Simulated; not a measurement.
**GaSnHPt, settings compared**

The command:

```bash
dft run input.yaml --threads 1 --pin off --max-ram 2560MiB --backend cpu --events-out ev --progress --plain --runs-dir out
```

Input:

```yaml
crystal:
  lattice:
    - [4.059463, 0.0, 0.0]
    - [-2.029732, 3.515599, 0.0]
    - [0.0, 0.0, 4.71749]
  atoms:
    - { symbol: Pt, position: [0.0, 0.0, 0.0] }
    - { symbol: Ga, position: [0.6667, 0.3333, 0.5509] }
    - { symbol: H, position: [0.6667, 0.3333, 0.8737] }
    - { symbol: Sn, position: [0.3333, 0.6667, 0.4424] }
  symmetry: { tolerance: 0.0003 }
kpoints:
  mp_grid: { grid: [5, 5, 4], shift: [0, 0, 0] }
magnetization:
  spin_polarized: false
scf:
  occupations: { method: gaussian, width: 0.1941 }
hamiltonian:
  pseudopotentials: { kind: paw }
  xc: pbesol
basis:
  ecutwfc: 420
output:
  forces: true
  stress: true
  eigenvalues: true
```

Origin of the cell: a known structure type with other elements, at an estimated volume, so it need not be a known compound.

Output of this run (shortened):

```
Warning: the atoms were moved onto the symmetric positions of the space group found under crystal.symmetry.tolerance 3.0e-4 (fractional; no operation is sought that the atoms, as they stand i […]
Pseudopotentials: kind: paw
Pseudopotential: Pt, paw, valence charge 18, recommended cutoff 420 eV (normal), Pt.paw
Pseudopotential: Ga, paw, valence charge 13, recommended cutoff 420 eV (normal), Ga.paw
Pseudopotential: H, paw, valence charge 1, recommended cutoff 420 eV (normal), H.paw
Pseudopotential: Sn, paw, valence charge 14, recommended cutoff 420 eV (normal), Sn.paw
Functional definition: PBEsol
  exchange = pbesol_x
  correlation = pbesol_c
Crystal: 4 atoms, lattice volume = 67.325 Å³
Basis set: ecut = 420 eV, 1323 PW (Γ), exchange–correlation on 60×60×64 points (8 copies of the dense FFT grid, shifted against one another)
Bands: 28, of which v1, the nominal top of the filled ones, is band 23 counted from 1 (22 counted from 0)
Symmetry: 6 space group operations
Space group: P3m1 (ITA 156), of the structure as read, at distance tolerance 1.2e-3 Å
[… 12 lines left out …]
Initial density: superposition of atomic densities (neutral atoms: chi_scale 0, normalization atom), corrected by the library's trained network
Functional: x = pbesol(κ = 0.804, μ = 0.123457), c = pbesol(β = 0.046)
SCF iter   1: F=—  HF=-22089.181789 eV  Δρ=6.63e-3  dr2=2.72e-2
SCF iter   2: F=—  HF=-22089.175627 eV  Δρ=3.71e-3  dr2=1.08e-2
SCF iter   3: F=—  HF=-22089.173431 eV  Δρ=1.44e-3  dr2=2.17e-3
SCF iter   4: F=—  HF=-22089.172587 eV  Δρ=5.31e-4  dr2=2.78e-4
SCF iter   5: F=—  HF=-22089.172540 eV  Δρ=1.92e-4  dr2=2.66e-5
SCF iter   6: F=—  HF=-22089.172520 eV  Δρ=4.79e-5  dr2=2.11e-6
SCF iter   7: F=—  HF=-22089.172520 eV  Δρ=1.47e-5  dr2=2.28e-7
SCF iter   8: F=-22089.172520 eV  HF=-22089.172520 eV  Δρ=3.91e-6  dr2=1.60e-8
SCF 1 converged in 8 iterations: F = -22089.172520 eV  dr2 = 1.60e-8
SCF converged after 8 iterations
Free energy (F): -22089.172520 eV
Harris-Foulkes:  -22089.172520 eV  (|F-HF|=4.92e-9)
Internal energy: -22089.140959 eV  (E = F + TS)
E sigma→0 (E₀):  -22089.156739 eV
Entropy (-TS):   -0.031561 eV (-7.890 meV/atom)
Fermi energy:    11.547838 eV
--- Per-component energies (eV) ---
  E_band       = -398.852353
  E_kinetic    = 957.180835
  E_local      = -4858.433589  (includes V_loc(G=0)·N_el)
  E_nonlocal   = 600.108689
  E_hartree    = 2211.857825
  E_xc         = -716.953744
  E_vxc        = -468.768245  (∫ρ·V_xc dr)
  E_paw        = -15328.823513  (= ΣΔE_a)
  E_vpaw       = -1052.657016  (= ΣTr[D̂ρ^β])
  E_aug_tail   = -0.000894  (compensation charges beyond the density's cutoff)
  E_ewald      = -4955.511364
  E_core_change = 1.434799  (= ΣΔE_core)
  E_smearing   = -0.031561  (= −TS)
  Σ components = -22089.172520   (vs F -22089.172520, Δ=0.00e0)
--- Forces (eV/Å), atoms counted from 1 ---
  atom   1  Pt    -0.000000     0.000000     0.077979
  atom   2  Ga     0.000000     0.000000    -0.089719
  atom   3  H     -0.000000    -0.000000     2.784047
  atom   4  Sn     0.000000     0.000000    -2.772354
  max |Σ_I F_I| component: 4.67e-5 eV/Å
--- Stress (GPa, compression-positive) ---
        8.742799       0.000000       0.000000
       -0.000000       8.742799      -0.000000
        0.000000      -0.000000      -1.314257
  P = ⅓ Tr σ = 5.3904 GPa (53.904 kbar)
```

The same input was run again with these changes:

1. `hamiltonian.dispersion` default → d3bjatm; `scf.occupations.method` gaussian → methfessel_paxton; `scf.occupations.width` 0.1941 → 0.001
2. `basis.ecutwfc` 420 → "600 eV"; `kpoints.mp_grid.shift` [0, 0, 0] → [0.5, 0.5, 0.5]
3. `scf.n_extra_bands` default → 8; `crystal.symmetry` { tolerance: 0.0003 } → { detect: false }
4. `scf.eigensolver.kind` default → davidson; `basis.precision` default → f64; `scf.occupations.method` gaussian → cold; `scf.occupations.width` 0.1941 → 0.025

```
 run        end  SCF iterations  P (GPa)  max force component (eV/Å)  gap on mesh (eV)  moment (μB)  ΔE(σ→0) (meV/atom)
base  converged               8     5.39                       2.784                 –            –                   0
   1  converged               7     2.57                       2.803              none            –                   –
   2  converged               8     5.68                       2.690                 –            –               -2.34
   3  converged               8     5.39                       2.784                 –            –                0.00
   4  converged               7     5.28                       2.807              none            –                1.38
```

Energies are compared only where functional, datasets, charge and starting cell are the same.

Caveats of the base run: no moments, though an odd count or open d shells may carry them; no spin-orbit coupling, though heavy elements are present; the k mesh is coarse if the cell is a metal; wide smearing.

Run 2: the k mesh keeps only part of the crystal's symmetry.

The base run ran for 3.7 s on 1 thread of Arm Neoverse V1, with other jobs on the host, peak memory 0.31 GiB, from the program's own first density.
